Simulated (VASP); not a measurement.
# A VASP study of BaTiO3 (PBEsol): structure first, properties next, part 2 of 8

How well does PBEsol reproduce what experiment finds for BaTiO3? The cell is relaxed first, and properties follow on it. The start is a cell from a database of measured crystal structures.

VASP 6.6.1, plane waves and PAW; the level of theory is named at each step.

So far, gap on the k-mesh (eV): step 2 (relaxing cell and atoms (PBEsol)) 1.76. The relaxed cell has a = 3.968, c = 4.068 Å (conventional setting).

The database entry behind the starting cell differs from later determinations by our own check (c/a about 0.6 % short), so it need not match the best structure at ambient conditions.

### Step 3. Density, ELF and potential (PBEsol)

Level of this step: PBEsol; plane waves and PAW (Ba_sv, Ti_sv, O) (VASP).

A single point on the relaxed cell gives a clean self-consistent state, with density, ELF and potential written out.

INCAR

```
SYSTEM = BaTiO3
PREC = Accurate
ENCUT = 520
EDIFF = 1E-06
NELM = 100
ISMEAR = 0
SIGMA = 0.05
LREAL = .FALSE.
ALGO = Normal
GGA = PS
NBANDS = 26
LORBIT = 11
LWAVE = .FALSE.
LCHARG = .TRUE.
ISIF = 2
LELF = .TRUE.
LVHAR = .TRUE.
```

POSCAR

```
BaTiO3
1.0
    3.9682067146      0.0000000000      0.0000000000
    0.0000000000      3.9682067146      0.0000000000
    0.0000000000      0.0000000000      4.0683841464
Ba Ti O
1 1 3
Direct
    0.0000000000      0.0000000000      0.9984746544
    0.5000000000      0.5000000000      0.4817189877
    0.5000000000      0.5000000000      0.0291996138
    0.5000000000      0.0000000000      0.5168033721
    0.0000000000      0.5000000000      0.5168033721
```

KPOINTS

```
Automatic mesh
0
Gamma
6 6 6
0 0 0
```

Potentials, in the order of the species: Ba_sv, Ti_sv and O (PBE family, release 64).

Launch:

```console
$ mpirun -np 4 vasp_std
```

The program printed:

```text
[banner, memory and clock lines left out]
running    4 mpi-ranks, on    1 nodes
 distrk:  each k-point on    4 cores,    1 groups
 distr:  one band on    1 cores,    4 groups

 POSCAR found type information on POSCAR BaTiO
 POSCAR found :  3 types and       5 ions
 [... a notice as in an earlier step ...]

 LDA part: xc-table for (Slater+PW92), standard interpolation
|                                                                             |
|           W    W    AA    RRRRR   N    N  II  N    N   GGGG   !!!           |
|           W    W   A  A   R    R  NN   N  II  NN   N  G    G  !!!           |
|           W    W  A    A  R    R  N N  N  II  N N  N  G       !!!           |
|           W WW W  AAAAAA  RRRRR   N  N N  II  N  N N  G  GGG   !            |
|           WW  WW  A    A  R   R   N   NN  II  N   NN  G    G                |
|           W    W  A    A  R    R  N    N  II  N    N   GGGG   !!!           |
|                                                                             |
|     The number of bands has been changed from the values supplied in        |
|     The orbitals not found in the WAVECAR file will be initialized with     |
|     random numbers, which is usually adequate. For correlated               |
|     calculations, however, you should redo the groundstate calculation.     |
|     I found NBANDS = 26. Now, NBANDS = 28.                                  |
|                                                                             |

 POSCAR, INCAR and KPOINTS ok, starting setup
 FFT: planning ... GRIDC
 FFT: planning ... GRID_SOFT
 FFT: planning ... GRID
 WAVECAR not read
 entering main loop
       N       E                     dE             d eps       ncg     rms          rms(c)
DAV:   1     0.435521239754E+03    0.43552E+03   -0.20721E+04  2240   0.154E+03
DAV:   2    -0.473423893931E+01   -0.44026E+03   -0.41746E+03  2544   0.430E+02
DAV:   3    -0.497773345141E+02   -0.45043E+02   -0.44663E+02  3124   0.135E+02
DAV:   4    -0.520102187875E+02   -0.22329E+01   -0.22280E+01  3396   0.257E+01
DAV:   5    -0.520696875124E+02   -0.59469E-01   -0.59457E-01  3040   0.346E+00    0.233E+01
DAV:   6    -0.422415517437E+02    0.98281E+01   -0.51415E+01  3224   0.664E+01    0.990E+00
DAV:   7    -0.421698767720E+02    0.71675E-01   -0.93887E+00  3004   0.223E+01    0.708E+00
DAV:   8    -0.419941915457E+02    0.17569E+00   -0.78591E-01  2724   0.838E+00    0.294E+00
DAV:   9    -0.420217034045E+02   -0.27512E-01   -0.22844E-01  3068   0.335E+00    0.131E+00
DAV:  10    -0.420022023905E+02    0.19501E-01   -0.11047E-01  2664   0.346E+00    0.306E-01
DAV:  11    -0.420016813039E+02    0.52109E-03   -0.50577E-03  2892   0.513E-01    0.874E-02
DAV:  12    -0.420014753502E+02    0.20595E-03   -0.61298E-04  2656   0.206E-01    0.438E-02
DAV:  13    -0.420014420164E+02    0.33334E-04   -0.21214E-04  2972   0.145E-01    0.231E-02
DAV:  14    -0.420014382235E+02    0.37929E-05   -0.55867E-05  2988   0.517E-02    0.842E-03
DAV:  15    -0.420014384990E+02   -0.27556E-06   -0.11033E-05  2960   0.290E-02    0.898E-03
DAV:  16    -0.420014379711E+02    0.52791E-06   -0.49864E-06  2200   0.229E-02
   1 F= -.42001438E+02 E0= -.42001438E+02  d E =-.377248E-15
```

Wall time 21 s (4 MPI ranks of Intel Xeon Platinum 8259CL at 2.50GHz (Skylake/Cascade Lake), shared host); peak memory 0.56 GiB; 76 s of CPU time.

OUTCAR, selected parts (step 3):

```text
  LATTYP: Found a simple tetragonal cell.
 ALAT       =     3.9682067146
 C/A-ratio  =     1.0252450134

The static configuration has the point symmetry C_4v.

 Found     40 irreducible k-points:

   k-points           NKPTS =     40   k-points in BZ     NKDIM =     40   number of bands    NBANDS=     28

   ENCUT  =  520.0 eV  38.22 Ry    6.18 a.u.   7.38  7.38  7.56*2*pi/ulx,y,z

   NELECT =      40.0000    total number of electrons

 E-fermi :   4.0689

 k-point     1 :       0.0000    0.0000    0.0000
  band No.  band energies     occupation
    ...
     16       2.3400      2.00000
     17       2.5456      2.00000
     18       3.2641      2.00000
     19       3.3792      2.00000
     20       3.3792      2.00000
     21       5.5725      0.00000
     22       5.9756      0.00000
     23       5.9756      0.00000
     24       7.9522      0.00000
     25       8.0648      0.00000
    ...

 k-point     2 :       0.1667    0.0000    0.0000
  band No.  band energies     occupation
    ...
     16       2.1184      2.00000
     17       2.3841      2.00000
     18       2.8263      2.00000
     19       3.1098      2.00000
     20       3.2404      2.00000
     21       5.9783      0.00000
     22       6.1367      0.00000
     23       6.2255      0.00000
     24       8.0353      0.00000
     25       8.6450      0.00000
    ...

  Total       -0.0251674     -0.0251674     -0.0118135      0.0000000      0.0000000      0.0000000
  in kB       -0.6294157     -0.6294157     -0.2954476      0.0000000      0.0000000      0.0000000
  external PRESSURE =      -0.5180930 kB  Pullay stress =       0.0000000 kB

  energy-cutoff  :      520.00
  volume of cell :       64.06
      direct lattice vectors                 reciprocal lattice vectors
     3.968206715  0.000000000  0.000000000     0.252003001  0.000000000  0.000000000
     0.000000000  3.968206715  0.000000000     0.000000000  0.252003001  0.000000000
     0.000000000  0.000000000  4.068384146     0.000000000  0.000000000  0.245797831

 POSITION                                       TOTAL-FORCE (eV/Angst)
 -----------------------------------------------------------------------------------
      0.00000      0.00000      4.06218        -0.000000     -0.000000     -0.003529
      1.98410      1.98410      1.95982         0.000000      0.000000      0.001710
      1.98410      1.98410      0.11880         0.000000      0.000000      0.005203
      1.98410      0.00000      2.10255         0.000000     -0.000000     -0.001692
      0.00000      1.98410      2.10255         0.000000     -0.000000     -0.001692
 -----------------------------------------------------------------------------------
    total drift:                                0.000000      0.000000      0.000234

  FREE ENERGIE OF THE ION-ELECTRON SYSTEM (eV)
  ---------------------------------------------------
  free  energy   TOTEN  =       -42.0014379711 eV

  energy  without entropy=      -42.0014379711  energy(sigma->0) =      -42.00143797

 total charge
# of ion       s       p       d       tot
------------------------------------------
    1        2.003   5.634   0.339   7.975
    2        2.223   6.283   1.771  10.276
    3        1.564   3.449   0.000   5.013
    4        1.559   3.453   0.000   5.011
    5        1.559   3.453   0.000   5.011
--------------------------------------------------
tot          8.907  22.271   2.110  33.287

[... 3 parts as in an earlier step ...]

[... 6 further parts left out ...]
```

This step gave:

| Item | Value |
| --- | --- |
| SCF cycles | 16 |
| bands | 28 |
| Fermi energy | 4.069 eV |
| pressure | -0.05181 GPa |

Valence electrons inside each PAW sphere by angular momentum. Sphere charges, by row:

| atom | s (e) | p (e) | d (e) | tot (e) |
| --- | --- | --- | --- | --- |
| Ba1 | 2.003 | 5.634 | 0.339 | 7.975 |
| Ti2 | 2.223 | 6.283 | 1.771 | 10.28 |
| O3 | 1.564 | 3.449 | 0 | 5.013 |
| O4 | 1.559 | 3.453 | 0 | 5.011 |
| O5 | 1.559 | 3.453 | 0 | 5.011 |

Electrostatic potential energy in the ac plane at fractional y = 0.500, with atoms of Ti and O within 0.2 Å of it. With pseudopotentials it is smooth inside the atoms' cores, unlike the true potential.

Values in eV, 14 rows by 14 columns, each cell a mean:
```
  3   3   4   4   2 -12 -38 -46 -32  -4   3   4   4   3
  4   4   4   4   3   0  -8 -13  -6   2   4   4   4   4
  4   4   4   4   3   1  -1  -1   0   2   3   4   4   4
  3   3   4   3   0  -3  -7  -8  -6  -1   1   3   3   3
-23 -12   0   0  -6 -21 -33 -37 -31 -15  -3   0  -3 -16
-49 -41 -10  -3 -15 -39 -53 -56 -50 -31 -10  -3 -19 -45
-46 -49 -18  -5 -24 -51 -59 -60 -59 -43 -17  -5 -30 -50
-50 -40 -10  -5 -24 -50 -59 -60 -59 -42 -16  -4 -19 -45
-15  -6   0  -1 -13 -36 -50 -54 -48 -29  -8  -1  -1  -9
  2   3   3   1  -4 -17 -28 -33 -26 -12  -2   2   3   3
  4   4   4   3   1  -2  -7  -9  -6  -1   2   3   4   4
  4   4   4   4   2  -5 -22 -31 -18  -1   3   4   4   4
  3   3   4   4   1 -23 -49 -51 -46 -11   3   4   4   3
  3   3   4   4   1 -28 -50 -47 -49 -15   3   4   4   3
```
Columns run along a (4.0 Å; values clipped at the 3rd and 97th percentile), rows up along c (4.1 Å). Atoms in or near the plane, at fractional coordinates: Ti at (0.50, 0.48), O at (0.50, 0.03), O at (0.00, 0.52).

ELF in the ac plane at fractional y = 0.500, with atoms of Ti and O within 0.2 Å of it. It is the smooth field of the valence electrons, not physical close to the nuclei.

Ten even steps from '_' (0.01) to '@' (0.97), each cell a mean:
```
______--**%%%%##%%%%++::____
______..==##%%%%%%**--..____
----..__..--======::..__::--
##**==..____......____::++**
%%%%##--..::--==--....++%%%%
**##%%==..==##%%**--..++%%##
==**%%==::**@@@@@@==::++%%**
**####--::**@@@@@@==::++%%##
%%%%**::..--**##++::..--##%%
##**--..__..::::::..__..==**
::::....::==++++==--::__..::
______::++##%%##%%##==..____
______==##%%**++##%%**::____
____..==##%%**==**%%**--____
```
Columns run along a (4.0 Å), rows up along c (4.1 Å). Atoms in or near the plane, at fractional coordinates: Ti at (0.50, 0.48), O at (0.50, 0.03), O at (0.00, 0.52).

Valence density in the ac plane at fractional y = 0.500, with atoms of Ti and O within 0.2 Å of it. It is the smooth field of the valence electrons, not physical close to the nuclei.

Ten even steps from '_' (0 e/Å³) to '@' (13 e/Å³), each cell a mean:
```
__________..::--::__________
____________....____________
____________________________
____________________________
....________......________..
==::..____..--++--..____..--
++==..____--##@@**::____::==
==::..____--##@@**::____..--
..________..--==::________..
____________....____________
____________________________
____________..::..__________
__________..--++--..________
__________::==++==..________
```
Columns run along a (4.0 Å), rows up along c (4.1 Å). Atoms in or near the plane, at fractional coordinates: Ti at (0.50, 0.48), O at (0.50, 0.03), O at (0.00, 0.52).

In this run the pressure is -0.05 GPa, small enough to go on.

### Step 4. Bands along the symmetry lines (PBEsol)

The mesh alone shows little of the dispersion and can miss band extrema, so KPOINTS_OPT adds a path through the symmetry points after the self-consistent cycle.

INCAR

```
SYSTEM = BaTiO3
PREC = Accurate
ENCUT = 520
EDIFF = 1E-06
NELM = 100
ISMEAR = 0
SIGMA = 0.05
LREAL = .FALSE.
ALGO = Normal
GGA = PS
NBANDS = 35
LORBIT = 11
LWAVE = .FALSE.
LCHARG = .FALSE.
KPAR = 4
```

POSCAR is that of step 3.

KPOINTS is that of step 3.

KPOINTS_OPT

```
Line mode
16
Line-mode
Reciprocal
  0.00000000   0.00000000   0.00000000 GAMMA
  0.00000000   0.50000000   0.00000000 X

  0.00000000   0.50000000   0.00000000 X
  0.50000000   0.50000000   0.00000000 M

  0.50000000   0.50000000   0.00000000 M
  0.00000000   0.00000000   0.00000000 GAMMA

  0.00000000   0.00000000   0.00000000 GAMMA
  0.00000000   0.00000000   0.50000000 Z

  0.00000000   0.00000000   0.50000000 Z
  0.00000000   0.50000000   0.50000000 R

  0.00000000   0.50000000   0.50000000 R
  0.50000000   0.50000000   0.50000000 A

  0.50000000   0.50000000   0.50000000 A
  0.00000000   0.00000000   0.50000000 Z

  0.00000000   0.50000000   0.00000000 X
  0.00000000   0.50000000   0.50000000 R

  0.50000000   0.50000000   0.00000000 M
  0.50000000   0.50000000   0.50000000 A
```

Launch:

```console
$ mpirun -np 4 vasp_std
```

The program printed:

```text
[banner, memory and clock lines left out]
running    4 mpi-ranks, on    1 nodes
 distrk:  each k-point on    1 cores,    4 groups
 distr:  one band on    1 cores,    1 groups

 POSCAR found type information on POSCAR BaTiO
 POSCAR found :  3 types and       5 ions
 [... a notice as in an earlier step ...]

 LDA part: xc-table for (Slater+PW92), standard interpolation
 POSCAR, INCAR and KPOINTS ok, starting setup
 FFT: planning ... GRIDC
 FFT: planning ... GRID_SOFT
 FFT: planning ... GRID
 WAVECAR not read
 entering main loop
       N       E                     dE             d eps       ncg     rms          rms(c)
DAV:   1     0.397750816850E+03    0.39775E+03   -0.19891E+04  2800   0.124E+03
DAV:   2    -0.974495838043E+01   -0.40750E+03   -0.37779E+03  3013   0.355E+02
DAV:   3    -0.503427042594E+02   -0.40598E+02   -0.39987E+02  3895   0.111E+02
DAV:   4    -0.520346517137E+02   -0.16919E+01   -0.16836E+01  4020   0.190E+01
DAV:   5    -0.520705878080E+02   -0.35936E-01   -0.35916E-01  3681   0.240E+00    0.233E+01
DAV:   6    -0.425740397582E+02    0.94965E+01   -0.27595E+01  3507   0.531E+01    0.101E+01
DAV:   7    -0.421736036495E+02    0.40044E+00   -0.58606E+00  3234   0.181E+01    0.724E+00
DAV:   8    -0.420060734276E+02    0.16753E+00   -0.80925E-01  3372   0.796E+00    0.248E+00
DAV:   9    -0.420541314646E+02   -0.48058E-01   -0.18057E-01  3919   0.258E+00    0.213E+00
DAV:  10    -0.420101750366E+02    0.43956E-01   -0.28495E-01  3050   0.484E+00    0.667E-01
DAV:  11    -0.420013299200E+02    0.88451E-02   -0.26998E-02  3288   0.155E+00    0.112E-01
DAV:  12    -0.420014291064E+02   -0.99186E-04   -0.86293E-04  3462   0.196E-01    0.382E-02
DAV:  13    -0.420014422177E+02   -0.13111E-04   -0.64380E-05  3433   0.543E-02    0.155E-02
DAV:  14    -0.420014386487E+02    0.35690E-05   -0.13329E-05  4081   0.252E-02    0.874E-03
DAV:  15    -0.420014381924E+02    0.45622E-06   -0.26514E-06  3052   0.108E-02
   1 F= -.42001438E+02 E0= -.42001438E+02  d E =-.159078E-17
 Start KPOINTS_OPT (optional k-point list driver)
k-point batch [1-40\144]
       N       E                     dE             ncg
DAV:   1     0.863845181806E+03   -0.34595E+05     2800
DAV:   2    -0.144739772331E+05   -0.15338E+05     3041
DAV:   3    -0.160605834235E+05   -0.15866E+04     3997
DAV:   4    -0.161256875744E+05   -0.65104E+02     3976
DAV:   5    -0.161270204979E+05   -0.13329E+01     3417
DAV:   6    -0.161270446666E+05   -0.24169E-01     3675
DAV:   7    -0.161270452897E+05   -0.62312E-03     3436
DAV:   8    -0.161270453115E+05   -0.21792E-04     2956
DAV:   9    -0.161270453124E+05   -0.87411E-06     2499
[...]
k-point batch [121-144\144]
       N       E                     dE             ncg
DAV:   1     0.169290847294E+05   -0.32761E+05     1680
DAV:   2     0.766023126709E+04   -0.92689E+04     1782
DAV:   3     0.664442736405E+04   -0.10158E+04     2526
DAV:   4     0.660143894598E+04   -0.42988E+02     2213
DAV:   5     0.660032774212E+04   -0.11112E+01     2238
DAV:   6     0.660030816057E+04   -0.19582E-01     2147
DAV:   7     0.660030761399E+04   -0.54658E-03     2216
DAV:   8     0.660030759684E+04   -0.17145E-04     1770
DAV:   9     0.660030759637E+04   -0.47869E-06     1439
```

It took 57 s on 4 MPI ranks; peak memory 1.1 GiB.

From OUTCAR (step 4):

```text
The static configuration has the point symmetry C_4v.

 Found     40 irreducible k-points:

   k-points           NKPTS =     40   k-points in BZ     NKDIM =     40   number of bands    NBANDS=     35

   NELECT =      40.0000    total number of electrons

 E-fermi :   4.0943

 k-point     1 :       0.0000    0.0000    0.0000
  band No.  band energies     occupation
    ...
     16       2.3404      2.00000
     17       2.5457      2.00000
     18       3.2645      2.00000
     19       3.3795      2.00000
     20       3.3795      2.00000
     21       5.5727      0.00000
     22       5.9758      0.00000
     23       5.9758      0.00000
     24       7.9524      0.00000
     25       8.0651      0.00000
    ...

 k-point     2 :       0.1667    0.0000    0.0000
  band No.  band energies     occupation
    ...
     16       2.1187      2.00000
     17       2.3843      2.00000
     18       2.8266      2.00000
     19       3.1100      2.00000
     20       3.2407      2.00000
     21       5.9785      0.00000
     22       6.1369      0.00000
     23       6.2258      0.00000
     24       8.0356      0.00000
     25       8.6453      0.00000
    ...

  Total       -0.0343807     -0.0343807     -0.0201738      0.0000000     -0.0000000      0.0000000
  in kB       -0.8598338     -0.8598338     -0.5045299      0.0000000     -0.0000000      0.0000000
  external PRESSURE =      -0.7413991 kB  Pullay stress =       0.0000000 kB

 POSITION                                       TOTAL-FORCE (eV/Angst)
 -----------------------------------------------------------------------------------
      0.00000      0.00000      4.06218         0.000000      0.000000     -0.003483
      1.98410      1.98410      1.95982        -0.000000     -0.000000      0.001768
      1.98410      1.98410      0.11880        -0.000000      0.000000      0.004777
      1.98410      0.00000      2.10255        -0.000000      0.000000     -0.001531
      0.00000      1.98410      2.10255         0.000000      0.000000     -0.001531
 -----------------------------------------------------------------------------------
    total drift:                                0.000000      0.000000     -0.000111

  FREE ENERGIE OF THE ION-ELECTRON SYSTEM (eV)
  ---------------------------------------------------
  free  energy   TOTEN  =       -42.0014381924 eV

  energy  without entropy=      -42.0014381924  energy(sigma->0) =      -42.00143819

 total charge
# of ion       s       p       d       tot
------------------------------------------
    1        2.003   5.634   0.339   7.976
    2        2.223   6.283   1.771  10.276
    3        1.564   3.449   0.000   5.013
    4        1.559   3.453   0.000   5.011
    5        1.559   3.453   0.000   5.011
--------------------------------------------------
tot          8.907  22.271   2.110  33.287

[... 7 parts as in an earlier step ...]

[... 5 further parts left out ...]
```

Numbers from this step:

| Property | Result |
| --- | --- |
| SCF cycles | 15 |
| bands | 35 |
| Fermi energy | 4.094 eV |
| pressure | -0.07414 GPa |
| least gap on mesh and path | 1.760 eV |
| least direct gap on mesh and path | 2.192 eV |

Electronic bands along the path, in eV, zero at the valence-band top; v1 is the highest filled band, c1 the lowest empty one:

| point | v4 | v3 | v2 | v1 | c1 | c2 | c3 | c4 |
| --- | --- | --- | --- | --- | --- | --- | --- | --- |
| Γ | -1.27 | -0.55 | -0.43 | -0.43 | 1.76 | 2.16 | 2.16 | 4.14 |
| 0.47 of the way | -1.58 | -1.26 | -0.86 | -0.72 | 2.20 | 2.67 | 2.70 | 4.22 |
| X | -1.96 | -1.77 | -1.24 | -1.05 | 2.29 | 3.55 | 3.62 | 4.18 |
| 0.47 of the way | -1.76 | -1.61 | -1.14 | -0.61 | 2.76 | 3.63 | 3.68 | 4.62 |
| M | -1.89 | -1.06 | -1.06 | -0.08 | 3.65 | 3.65 | 4.01 | 4.58 |
| 0.47 of the way | -2.05 | -1.19 | -1.07 | -0.52 | 2.76 | 3.02 | 3.22 | 4.67 |
| Γ | -1.27 | -0.55 | -0.43 | -0.43 | 1.76 | 2.16 | 2.16 | 4.14 |
| 0.53 of the way | -1.75 | -1.50 | -0.60 | -0.60 | 1.84 | 2.97 | 2.97 | 4.14 |
| Z | -2.07 | -2.07 | -0.74 | -0.74 | 1.92 | 3.56 | 3.56 | 4.14 |
| 0.53 of the way | -1.48 | -1.40 | -1.17 | -0.67 | 2.91 | 3.57 | 3.61 | 4.83 |
| R | -1.80 | -1.03 | -0.99 | -0.33 | 3.57 | 3.59 | 3.92 | 4.96 |
| 0.53 of the way | -2.61 | -0.68 | -0.51 | -0.28 | 3.84 | 3.91 | 4.07 | 6.29 |
| A | -2.53 | -0.24 | -0.24 | 0.00 | 4.19 | 4.19 | 4.24 | 6.32 |
| 0.47 of the way | -2.37 | -0.86 | -0.78 | -0.63 | 3.43 | 3.73 | 3.76 | 6.21 |
| Z | -2.07 | -2.07 | -0.74 | -0.74 | 1.92 | 3.56 | 3.56 | 4.14 |
| jump to X | -1.96 | -1.77 | -1.24 | -1.05 | 2.29 | 3.55 | 3.62 | 4.18 |
| 0.47 of the way | -1.58 | -1.53 | -1.33 | -0.79 | 2.88 | 3.57 | 3.68 | 4.78 |
| R | -1.80 | -1.03 | -0.99 | -0.33 | 3.57 | 3.59 | 3.92 | 4.96 |
| jump to M | -1.89 | -1.06 | -1.06 | -0.08 | 3.65 | 3.65 | 4.01 | 4.58 |
| 0.53 of the way | -2.65 | -0.70 | -0.70 | -0.04 | 3.93 | 3.93 | 4.14 | 5.95 |
| A | -2.53 | -0.24 | -0.24 | 0.00 | 4.19 | 4.19 | 4.24 | 6.32 |

Of the projections kept (Ba, Ti, O), the largest for each band there; the rest of the weight can lie on other orbitals:

```
point      v4      v3      v2      v1       c1       c2       c3       c4
    Γ  O 0.98  O 0.87  O 0.89  O 0.89  Ti 0.97  Ti 0.84  Ti 0.84  Ti 0.94
    X  O 0.71  O 0.81  O 0.83  O 0.88  Ti 0.91  Ti 0.80  Ti 0.80  Ti 0.92
    M  O 0.85  O 0.88  O 0.88  O 0.98  Ti 0.82  Ti 0.82  Ti 0.87  Ti 0.89
    Γ  O 0.98  O 0.87  O 0.89  O 0.89  Ti 0.97  Ti 0.84  Ti 0.84  Ti 0.94
    Z  O 0.71  O 0.91  O 0.93  O 0.93  Ti 1.00  Ti 0.81  Ti 0.81  Ti 0.95
    R  O 0.85  O 0.88  O 0.88  O 0.97  Ti 0.83  Ti 0.82  Ti 0.86  Ti 0.87
```

The path finds the gap of the mesh within 0.02 eV, so the mesh comes close to both band edges.

(Part 2 of 8 ends here.)

[Lines on the potential files, build, host, timing and source positions are cut from VASP's logs without a mark.]

[Logs are printed without paths, hosts, clocks, repeated set-up lines and the standing remarks that a program may print on its own settings, such as how far it seeks lower states.]

[Hosts, paths, dates, database ids (printed as entryN), source tags and the programs' standing remarks are cut or masked in the printed files.]

[A measured line is paired with the nearest computed mode of its activity, which favours agreement.]

[In band tables of VASP the shares of atoms and orbitals are scaled to a sum of 1 inside the atoms' spheres.]
